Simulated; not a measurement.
# Residual resistivity of an alloy: Ir(111) with 4 layers of random Ir-V, 2x2

Aim: the residual resistivity of a random alloy, from Ir(111) with 4 layers of random Ir-V, 2x2 and longer regions.

Calculated with an electronic-structure code; plane-wave DFT, PBE, PAW files; ballistic transport by layer matching (Landauer), zero bias; PAW set soft_1.

**1. The starting structure**

The cell holds 40 atoms: 38 Ir and 2 V. Its edges and angles: a = 5.430 Å, b = 5.430 Å, c = 22.222 Å, α = 93.5°, β = 86.5°, γ = 120.0°. It derives from Ir. Regions: lead, 24 atoms (24 Ir); scattering region, 16 atoms (14 Ir and 2 V). The structure is stacked along c, and the current runs across the ab planes.

**2. With 4 alloy layers**

In 4 layers a share of 0.125 of the sites is given to V at random. The layers about the cell's end stay perfect and serve as the lead. Energies from -0.05 to 0.05 eV in steps of 0.05 eV are too few for the program's thermal sum, so it prints no conductance; for a metal the transmission near the Fermi level serves, at a fraction of the cost.

input.yaml reads:

```yaml
crystal:
  lattice:
    - [5.4297315514, 0.0, 0.0]
    - [-2.7148657757, 4.7022854592, 0.0]
    - [1.3574328878, -0.7837142432, 22.1667862353]
  atoms:
    - { symbol: Ir, position: [0.9916666667, 0.0083333333, 0.05] }
    - { symbol: Ir, position: [0.9916666667, 0.5083333333, 0.05] }
    - { symbol: Ir, position: [0.4916666667, 0.0083333333, 0.05] }
    - { symbol: Ir, position: [0.4916666667, 0.5083333333, 0.05] }
    - { symbol: Ir, position: [0.1416666667, 0.3583333333, 0.15] }
    - { symbol: Ir, position: [0.1416666667, 0.8583333333, 0.15] }
    - { symbol: Ir, position: [0.6416666667, 0.3583333333, 0.15] }
    - { symbol: Ir, position: [0.6416666667, 0.8583333333, 0.15] }
    - { symbol: Ir, position: [0.2916666667, 0.2083333333, 0.25] }
    - { symbol: Ir, position: [0.2916666667, 0.7083333333, 0.25] }
    - { symbol: Ir, position: [0.7916666667, 0.2083333333, 0.25] }
    - { symbol: Ir, position: [0.7916666667, 0.7083333333, 0.25] }
    - { symbol: Ir, position: [0.9416666667, 0.0583333333, 0.35] }
    - { symbol: Ir, position: [0.9416666667, 0.5583333333, 0.35] }
    - { symbol: Ir, position: [0.4416666667, 0.0583333333, 0.35] }
    - { symbol: Ir, position: [0.4416666667, 0.5583333333, 0.35] }
    - { symbol: Ir, position: [0.0916666667, 0.4083333333, 0.45] }
    - { symbol: Ir, position: [0.0916666667, 0.9083333333, 0.45] }
    - { symbol: Ir, position: [0.5916666667, 0.4083333333, 0.45] }
    - { symbol: Ir, position: [0.5916666667, 0.9083333333, 0.45] }
    - { symbol: Ir, position: [0.2416666667, 0.2583333333, 0.55] }
    - { symbol: Ir, position: [0.2416666667, 0.7583333333, 0.55] }
    - { symbol: Ir, position: [0.7416666667, 0.2583333333, 0.55] }
    - { symbol: Ir, position: [0.7416666667, 0.7583333333, 0.55] }
    - { symbol: V, position: [0.8916666667, 0.1083333333, 0.65] }
    - { symbol: Ir, position: [0.8916666667, 0.6083333333, 0.65] }
    - { symbol: Ir, position: [0.3916666667, 0.1083333333, 0.65] }
    - { symbol: V, position: [0.3916666667, 0.6083333333, 0.65] }
    - { symbol: Ir, position: [0.0416666667, 0.4583333333, 0.75] }
    - { symbol: Ir, position: [0.0416666667, 0.9583333333, 0.75] }
    - { symbol: Ir, position: [0.5416666667, 0.4583333333, 0.75] }
    - { symbol: Ir, position: [0.5416666667, 0.9583333333, 0.75] }
    - { symbol: Ir, position: [0.1916666667, 0.3083333333, 0.85] }
    - { symbol: Ir, position: [0.1916666667, 0.8083333333, 0.85] }
    - { symbol: Ir, position: [0.6916666667, 0.3083333333, 0.85] }
    - { symbol: Ir, position: [0.6916666667, 0.8083333333, 0.85] }
    - { symbol: Ir, position: [0.8416666667, 0.1583333333, 0.95] }
    - { symbol: Ir, position: [0.8416666667, 0.6583333333, 0.95] }
    - { symbol: Ir, position: [0.3416666667, 0.1583333333, 0.95] }
    - { symbol: Ir, position: [0.3416666667, 0.6583333333, 0.95] }
kpoints:
  mp_grid: { grid: [5, 5, 1] }
hamiltonian:
  xc: pbe
  pseudopotentials: { kind: paw, paw: { folder: soft_1 } }
scf:
  occupations: { method: fermi_dirac, width: 0.1 }
output:
  transmission:
    leads: [[0, 4]]
    kmesh: [10, 10]
    e_range: [-0.05, 0.05]
    de: 0.05
  write_potential: true
  write_density: true
  volumetric_format: npy
```

On the command line:

```console
$ dft run input.yaml --threads 4 --pin off --max-ram 15360MiB --backend cpu --events-out ev --progress --plain --runs-dir out
```

Numbers of over 12 decimals in the logs are rounded to 6 here.

Output:

```text
Engine: dft, aarch64-unknown-linux-gnu
Pseudopotentials: kind: paw
Pseudopotential: Ir, paw, valence charge 17, recommended cutoff 420 eV (normal), soft_1/Ir.paw
Pseudopotential: V, paw, valence charge 13, recommended cutoff 420 eV (normal), soft_1/V.paw
Functional definition: PBE
  parameter kappa = 0.804
  parameter beta = 0.066725
  exchange = pbe_x(kappa = kappa, mu = beta*pi^2/3)
  correlation = pbe_c(beta = beta)
Crystal: 40 atoms, lattice volume = 565.966 Å³
Basis set: ecut = 420 eV, 11009 PW (Γ)
Bands: 404, of which v1, the nominal top of the filled ones, is band 336 counted from 1 (335 counted from 0)
Symmetry: 8 space group operations
Space group: P2/m (ITA 10), of the structure as read, at distance tolerance 8.3e-5 Å
k-points: 9 of 25
Non-local potential: Ir, projectors of the file, l = 0: 3, l = 1: 2, l = 2: 2, l = 3: 1
Non-local potential: V, projectors of the file, l = 0: 3, l = 1: 2, l = 2: 3, l = 3: 1
PAW form: soft (Blöchl's): semilocal exchange-correlation on the pseudo side does not see the compensation charge
PAW one-centre angular grid: Ir, 590 points (default); XC on 64 Gauss nodes
PAW one-centre angular grid: V, 590 points (default); XC on 64 Gauss nodes
Initial density: superposition of atomic densities (chi_scale 0.1, normalization cell, long waves of neutral atoms (reshape's long-wave potential 3.36 eV rms, cloud 2.94 Å wide))
Initial wavefunctions: pseudopotential atomic-orbital guess
Functional: x = pbe(κ = 0.804, μ = 0.219515), c = pbe(β = 0.066725)
SCF iter   1: F=—  HF=-459461.907363 eV  |F-HF|=—  |Δ(HF+E_count)|=         —  Δρ=2.24e-1  dr2=1.84e3  ethr=3.10e-3  ⟨swp⟩=5.0  Hψ=11385  notcnv=0  defer=59
preconditioner: auto → Kerker (q_TF=auto, 2.808 Å⁻¹)  [metal: Δε(μ)=0.037 eV  Ē_g=6.676 eV  σ=0.100 eV  W_gap=0.09  n_scr=228 (ndim 8)  ℏωp=29.3 eV  f_vac=0.000  D(μ)=31.95/eV (n_scr^D=312)]
SCF iter   2: F=—  HF=-459433.853745 eV  |F-HF|=—  |Δ(HF+E_count)|=    2.81e1  Δρ=4.67e-2  dr2=1.33e2  ethr=3.10e-3  ⟨swp⟩=3.0  Hψ=7550  notcnv=0  defer=156
SCF iter   3: F=—  HF=-459429.806207 eV  |F-HF|=—  |Δ(HF+E_count)|=    4.05e0  Δρ=3.09e-2  dr2=4.76e1  ethr=3.10e-3  ⟨swp⟩=2.0  Hψ=5651  notcnv=0  defer=156
SCF iter   4: F=—  HF=-459428.041615 eV  |F-HF|=—  |Δ(HF+E_count)|=    1.76e0  Δρ=9.52e-3  dr2=3.47e0  ethr=3.10e-3  ⟨swp⟩=2.2  Hψ=5885  notcnv=0  defer=156
SCF iter   5: F=—  HF=-459427.855706 eV  |F-HF|=—  |Δ(HF+E_count)|=   1.86e-1  Δρ=3.52e-3  dr2=1.13e0  ethr=5.16e-4  ⟨swp⟩=2.1  Hψ=4420  notcnv=0  defer=150
SCF iter   6: F=—  HF=-459427.843841 eV  |F-HF|=—  |Δ(HF+E_count)|=   1.19e-2  Δρ=1.05e-3  dr2=3.03e-2  ethr=1.68e-4  ⟨swp⟩=1.0  Hψ=3484  notcnv=0  defer=150
SCF iter   7: F=—  HF=-459427.842127 eV  |F-HF|=—  |Δ(HF+E_count)|=   1.71e-3  Δρ=3.29e-4  dr2=4.39e-3  ethr=4.51e-6  ⟨swp⟩=2.0  Hψ=5713  notcnv=0  defer=150
SCF iter   8: F=—  HF=-459427.841932 eV  |F-HF|=—  |Δ(HF+E_count)|=   1.95e-4  Δρ=9.00e-5  dr2=3.34e-4  ethr=6.54e-7  ⟨swp⟩=2.0  Hψ=5420  notcnv=0  defer=150
SCF iter   9: F=—  HF=-459427.841817 eV  |F-HF|=—  |Δ(HF+E_count)|=   1.15e-4  Δρ=2.69e-5  dr2=8.58e-5  ethr=4.97e-8  ⟨swp⟩=1.0  Hψ=3484  notcnv=0  defer=150
SCF iter  10: F=—  HF=-459427.842205 eV  |F-HF|=—  |Δ(HF+E_count)|=   3.88e-4  Δρ=1.55e-5  dr2=1.15e-5  ethr=1.28e-8  ⟨swp⟩=1.0  Hψ=3598  notcnv=0  defer=150
SCF iter  11: F=—  HF=-459427.842204 eV  |F-HF|=—  |Δ(HF+E_count)|=   1.73e-7  Δρ=2.56e-6  dr2=2.90e-7  ethr=1.72e-9  ⟨swp⟩=1.0  Hψ=3484  notcnv=0  defer=150
SCF iter  12: F=-459427.842204 eV  HF=-459427.842204 eV  |F-HF|=2.75e-8  |Δ(HF+E_count)|=   1.39e-8  Δρ=8.99e-7  dr2=2.84e-8  ethr=1.49e-11  ⟨swp⟩=8.7  Hψ=8517  notcnv=0
SCF 1 converged in 12 iterations: F = -459427.842204 eV  dr2 = 2.84e-8
  greatest PAW one-centre occupation: 1.000 electrons in one spin orbital (limit 2), on the Ir atom at site 26 (counted from 0), in its partial waves of l = 0
transmission: 124 of 1240 steps passed
transmission: 248 of 1240 steps passed
[...]
transmission: 1240 of 1240 steps passed
SCF converged after 12 iterations
Free energy (F): -459427.842204 eV
Harris-Foulkes:  -459427.842204 eV  (|F-HF|=2.75e-8)
Internal energy: -459426.693424 eV  (E = F + TS)
E sigma→0 (E₀):  -459427.267814 eV
Entropy (-TS):   -1.148781 eV (-28.720 meV/atom)
Fermi energy:    25.293186 eV
--- Per-component energies (eV) ---
  E_band       = -3544.612310
  E_kinetic    = 21123.354526
  E_local      = -44573.349346  (includes V_loc(G=0)·N_el)
  E_nonlocal   = 7373.924563
  E_hartree    = 16836.473337
  E_xc         = -8991.712452
  E_vxc        = -10062.433968  (∫ρ·V_xc dr)
  E_paw        = -354324.573678  (= ΣΔE_a)
  E_vpaw       = -11079.071462  (= ΣTr[D̂ρ^β])
  E_aug_tail   = 0.015046  (compensation charges beyond the density's cutoff)
  E_ewald      = -96870.825420
  E_smearing   = -1.148781  (= −TS)
  E_closure    = -0.000000  (closes the sum)
  Σ components = -459427.842204   (vs F -459427.842204, Δ=0.00e0)
--- Band table (eV; the first three rows and the last of 9) ---
  k-point 0: bands = [... 332 lower, 26.0310, 26.0312, 26.1833, 26.1835, 26.1843, 26.2204, 26.2216, 26.2226, ... 64 higher]
  k-point 1: bands = [... 332 lower, 25.5687, 25.5718, 25.6300, 25.6439, 25.6499, 25.6791, 25.7669, 25.7924, ... 64 higher]
  k-point 2: bands = [... 332 lower, 24.6241, 24.7562, 24.8197, 24.8470, 24.8732, 24.9121, 25.0273, 25.0535, ... 64 higher]
  k-point 8: bands = [... 332 lower, 24.6770, 24.7062, 24.7404, 24.7941, 24.8363, 24.8544, 24.8607, 25.0576, ... 64 higher]
--- Transmission ---
  basis      : 223 plane waves across, 40 finite elements along
  points     : 31, standing for a mesh of 10 x 10
  energies   : 3 from -0.050000 to 0.050000 eV about the Fermi level, 0.050000 eV apart; the leads are filled to 0.000000 eV, and channels, transmission and decay are at 0.000000 eV
  crystal 0  : Ir4, at the sites [0, 4], period 2.2167 Å, over 19.95 Å; its Hamiltonian steps by up to 2.2 meV
    offset         : up to 0.0000 Å between an atom of the period and one for which it stands
    channels       : 5.780000e0 a spin
    conductance    : none, the energies end too early or step too widely for 300 K: set another output.transmission.e_range or a lower de, or, where they end at an eighth of basis.ecutwfc, a higher one
  junction   : crystal 0 to crystal 0, 3.74 to 23.69 Å
    transmission   : 3.360021e0 a spin
    conductance    : none, the energies end too early or step too widely for 300 K: set another output.transmission.e_range or a lower de, or, where they end at an eighth of basis.ecutwfc, a higher one
```

Run time: 3.1 min. Hardware: 4 threads of Arm Neoverse V2, shared host; peak memory 4.4 GiB.

The column dr2 measures how far the density is from self-consistency, as an energy; F and HF (Harris–Foulkes) agree once it is small.

This run has no spin polarisation, although V can carry a moment.

This step gave:

```yaml
free_energy: -459427.8422 eV
energy_at_zero_smearing: -459427.2678 eV
fermi_energy: 25.29 eV
cell_area: 25.53 Å²
transmission_per_spin_nearest_the_fermi_level: 3.360
open_channels_per_spin_nearest_the_fermi_level: 5.78
step_of_the_lead_s_potential: 2.2 meV
```

Per spin. Table of transmission, zone mean by energy, zero at the Fermi level:

| energy (eV) | transmission, zone mean |
| --- | --- |
| -0.0500 | 3.42 |
| 0.0000 | 3.36 |
| 0.0500 | 3.37 |

Per spin. Table of open channels, zone mean, lead by energy, zero at the Fermi level:

| energy (eV) | open channels, zone mean, lead |
| --- | --- |
| -0.0500 | 5.9 |
| 0.0000 | 5.78 |
| 0.0500 | 6.14 |

Transmission over k1 and k2. At 0.0000 eV from the Fermi level.

Ten even steps from '0' (2.27) to '9' (5.52):
```
3211133334
0125622113
1152235113
3162993523
3323999323
3325399261
1311532251
0311226521
3433331112
2301333103
```
Columns: k1 (b1) from -0.5 to 0.4; rows upwards: k2 (b2) from -0.5 to 0.4.

Open channels over k1 and k2. At 0.0000 eV from the Fermi level.

Values, 10 rows by 10 columns:
```
6.00 6.00 5.00 4.00 5.00 6.00 6.00 6.00 6.00 6.00
5.00 5.00 6.00 7.00 7.00 6.00 5.00 5.00 6.00 6.00
5.00 4.00 7.00 5.00 5.00 5.00 7.00 4.00 5.00 6.00
6.00 5.00 7.00 5.00 8.00 8.00 5.00 7.00 5.00 6.00
6.00 6.00 6.00 5.00 8.00 8.00 8.00 5.00 6.00 6.00
6.00 6.00 5.00 7.00 5.00 8.00 8.00 5.00 7.00 5.00
5.00 6.00 5.00 4.00 7.00 5.00 5.00 5.00 7.00 4.00
5.00 6.00 6.00 5.00 5.00 6.00 7.00 7.00 6.00 5.00
6.00 6.00 6.00 6.00 6.00 6.00 5.00 4.00 5.00 6.00
6.00 6.00 5.00 5.00 6.00 6.00 6.00 5.00 5.00 6.00
```
Columns: k1 (b1) from -0.5 to 0.4; rows upwards: k2 (b2) from -0.5 to 0.4.

Over the solved energies the transmission per spin lies between 3.36 and 3.42, out of 5.94 channels of the lead on average (up to 6.14).

**3. With 8 alloy layers**

In 8 layers a share of 0.125 of the sites is given to V at random. A fresh draw is used; the growth of the resistance with length is what counts.

System of this step: Ir(111) with 8 layers of random Ir-V, 2x2. The cell holds 56 atoms: 52 Ir and 4 V. Its edges and angles: a = 5.430 Å, b = 5.430 Å, c = 31.073 Å, α = 87.5°, β = 92.5°, γ = 120.0°. It derives from Ir. Regions: lead, 24 atoms (24 Ir); scattering region, 32 atoms (28 Ir and 4 V). The structure is stacked along c, and the current runs across the ab planes.

input.yaml reads:

```yaml
crystal:
  lattice:
    - [5.4297315514, 0.0, 0.0]
    - [-2.7148657757, 4.7022854592, 0.0]
    - [-1.3574328878, 0.7837142432, 31.0335007294]
  atoms:
    - { symbol: Ir, position: [0.005952381, 0.994047619, 0.0357142857] }
    - { symbol: Ir, position: [0.005952381, 0.494047619, 0.0357142857] }
    - { symbol: Ir, position: [0.505952381, 0.994047619, 0.0357142857] }
    - { symbol: Ir, position: [0.505952381, 0.494047619, 0.0357142857] }
    - { symbol: Ir, position: [0.1845238095, 0.3154761905, 0.1071428571] }
    - { symbol: Ir, position: [0.1845238095, 0.8154761905, 0.1071428571] }
    - { symbol: Ir, position: [0.6845238095, 0.3154761905, 0.1071428571] }
    - { symbol: Ir, position: [0.6845238095, 0.8154761905, 0.1071428571] }
    - { symbol: Ir, position: [0.3630952381, 0.1369047619, 0.1785714286] }
    - { symbol: Ir, position: [0.3630952381, 0.6369047619, 0.1785714286] }
    - { symbol: Ir, position: [0.8630952381, 0.1369047619, 0.1785714286] }
    - { symbol: Ir, position: [0.8630952381, 0.6369047619, 0.1785714286] }
    - { symbol: Ir, position: [0.0416666667, 0.9583333333, 0.25] }
    - { symbol: Ir, position: [0.0416666667, 0.4583333333, 0.25] }
    - { symbol: V, position: [0.5416666667, 0.9583333333, 0.25] }
    - { symbol: Ir, position: [0.5416666667, 0.4583333333, 0.25] }
    - { symbol: Ir, position: [0.2202380952, 0.2797619048, 0.3214285714] }
    - { symbol: Ir, position: [0.2202380952, 0.7797619048, 0.3214285714] }
    - { symbol: Ir, position: [0.7202380952, 0.2797619048, 0.3214285714] }
    - { symbol: Ir, position: [0.7202380952, 0.7797619048, 0.3214285714] }
    - { symbol: Ir, position: [0.3988095238, 0.1011904762, 0.3928571429] }
    - { symbol: Ir, position: [0.3988095238, 0.6011904762, 0.3928571429] }
    - { symbol: Ir, position: [0.8988095238, 0.1011904762, 0.3928571429] }
    - { symbol: Ir, position: [0.8988095238, 0.6011904762, 0.3928571429] }
    - { symbol: Ir, position: [0.0773809524, 0.9226190476, 0.4642857143] }
    - { symbol: Ir, position: [0.0773809524, 0.4226190476, 0.4642857143] }
    - { symbol: Ir, position: [0.5773809524, 0.9226190476, 0.4642857143] }
    - { symbol: Ir, position: [0.5773809524, 0.4226190476, 0.4642857143] }
    - { symbol: V, position: [0.255952381, 0.244047619, 0.5357142857] }
    - { symbol: Ir, position: [0.255952381, 0.744047619, 0.5357142857] }
    - { symbol: Ir, position: [0.755952381, 0.244047619, 0.5357142857] }
    - { symbol: Ir, position: [0.755952381, 0.744047619, 0.5357142857] }
    - { symbol: Ir, position: [0.4345238095, 0.0654761905, 0.6071428571] }
    - { symbol: Ir, position: [0.4345238095, 0.5654761905, 0.6071428571] }
    - { symbol: Ir, position: [0.9345238095, 0.0654761905, 0.6071428571] }
    - { symbol: Ir, position: [0.9345238095, 0.5654761905, 0.6071428571] }
    - { symbol: Ir, position: [0.1130952381, 0.8869047619, 0.6785714286] }
    - { symbol: Ir, position: [0.1130952381, 0.3869047619, 0.6785714286] }
    - { symbol: V, position: [0.6130952381, 0.8869047619, 0.6785714286] }
    - { symbol: Ir, position: [0.6130952381, 0.3869047619, 0.6785714286] }
    - { symbol: Ir, position: [0.2916666667, 0.2083333333, 0.75] }
    - { symbol: Ir, position: [0.2916666667, 0.7083333333, 0.75] }
    - { symbol: Ir, position: [0.7916666667, 0.2083333333, 0.75] }
    - { symbol: V, position: [0.7916666667, 0.7083333333, 0.75] }
    - { symbol: Ir, position: [0.4702380952, 0.0297619048, 0.8214285714] }
    - { symbol: Ir, position: [0.4702380952, 0.5297619048, 0.8214285714] }
    - { symbol: Ir, position: [0.9702380952, 0.0297619048, 0.8214285714] }
    - { symbol: Ir, position: [0.9702380952, 0.5297619048, 0.8214285714] }
    - { symbol: Ir, position: [0.1488095238, 0.8511904762, 0.8928571429] }
    - { symbol: Ir, position: [0.1488095238, 0.3511904762, 0.8928571429] }
    - { symbol: Ir, position: [0.6488095238, 0.8511904762, 0.8928571429] }
    - { symbol: Ir, position: [0.6488095238, 0.3511904762, 0.8928571429] }
    - { symbol: Ir, position: [0.3273809524, 0.1726190476, 0.9642857143] }
    - { symbol: Ir, position: [0.3273809524, 0.6726190476, 0.9642857143] }
    - { symbol: Ir, position: [0.8273809524, 0.1726190476, 0.9642857143] }
    - { symbol: Ir, position: [0.8273809524, 0.6726190476, 0.9642857143] }
kpoints:
  mp_grid: { grid: [5, 5, 1] }
hamiltonian:
  xc: pbe
  pseudopotentials: { kind: paw, paw: { folder: soft_1 } }
scf:
  occupations: { method: fermi_dirac, width: 0.1 }
output:
  transmission:
    leads: [[0, 4]]
    kmesh: [10, 10]
    e_range: [-0.05, 0.05]
    de: 0.05
  write_potential: true
  write_density: true
  volumetric_format: npy
```

Output:

```text
[...]
Crystal: 56 atoms, lattice volume = 792.352 Å³
Basis set: ecut = 420 eV, 15385 PW (Γ)
Bands: 562, of which v1, the nominal top of the filled ones, is band 468 counted from 1 (467 counted from 0)
Symmetry: 2 space group operations
[...]
k-points: 9 of 25 (time reversal used)
[...]
SCF iter   1: F=—  HF=-632418.165737 eV  |F-HF|=—  |Δ(HF+E_count)|=         —  Δρ=2.25e-1  dr2=1.96e3  ethr=3.10e-3  ⟨swp⟩=5.0  Hψ=15267  notcnv=0  defer=86
[...]
SCF iter  12: F=-632372.691913 eV  HF=-632372.691913 eV  |F-HF|=6.68e-8  |Δ(HF+E_count)|=   1.75e-8  Δρ=8.14e-7  dr2=6.85e-8  ethr=1.07e-11  ⟨swp⟩=8.3  Hψ=11491  notcnv=0
SCF 1 converged in 12 iterations: F = -632372.691913 eV  dr2 = 6.85e-8
[...]
transmission: 175 of 1736 steps passed
transmission: 349 of 1736 steps passed
[...]
transmission: 1736 of 1736 steps passed
SCF converged after 12 iterations
Free energy (F): -632372.691913 eV
[...]
Internal energy: -632371.197328 eV  (E = F + TS)
E sigma→0 (E₀):  -632371.944620 eV
Entropy (-TS):   -1.494584 eV (-26.689 meV/atom)
Fermi energy:    25.065731 eV
[...]
--- Band table (eV; the first three rows and the last of 9) ---
  k-point 0: bands = [... 464 lower, 25.9585, 25.9639, 25.9668, 25.9669, 25.9934, 26.0014, 26.0152, 26.0335, ... 90 higher]
  k-point 1: bands = [... 464 lower, 25.4258, 25.4450, 25.4600, 25.4731, 25.4802, 25.4987, 25.5164, 25.5222, ... 90 higher]
  k-point 2: bands = [... 464 lower, 24.5006, 24.5265, 24.6038, 24.6238, 24.6586, 24.7128, 24.7966, 24.8288, ... 90 higher]
  k-point 8: bands = [... 464 lower, 24.4548, 24.4751, 24.5324, 24.6247, 24.6261, 24.6549, 24.8021, 24.8120, ... 90 higher]
--- Transmission ---
  basis      : 223 plane waves across, 56 finite elements along
  points     : 31, standing for a mesh of 10 x 10
[...]
channels       : 5.900000e0 a spin
[...]
junction   : crystal 0 to crystal 0, 0.70 to 29.51 Å
    transmission   : 2.950818e0 a spin
[...]
```

Elapsed: 8.2 min, on 4 threads; peak memory 8 GiB.

Numbers from this step:

- free energy: -632372.6919 eV
- energy at zero smearing: -632371.9446 eV
- Fermi energy: 25.07 eV
- transmission per spin nearest the Fermi level: 2.951
- open channels per spin nearest the Fermi level: 5.9
- step of the lead's potential: 48.5 meV

Per spin. Transmission, zone mean against energy, zero at the Fermi level:

| energy (eV) | transmission, zone mean |
| --- | --- |
| -0.0500 | 2.95 |
| 0.0000 | 2.95 |
| 0.0500 | 2.92 |

Over the solved energies the transmission per spin lies between 2.92 and 2.95, out of 6.01 channels of the lead on average (up to 6.26). The log calls the step of a lead's potential too much.

(Part 1 of 2 ends here.)

[Logs are printed without paths, hosts, clocks, repeated set-up lines and the standing remarks that a program may print on its own settings, such as how far it seeks lower states.]

[Hosts, paths, dates, database ids (printed as entryN), source tags and the programs' standing remarks are cut or masked in the printed files.]
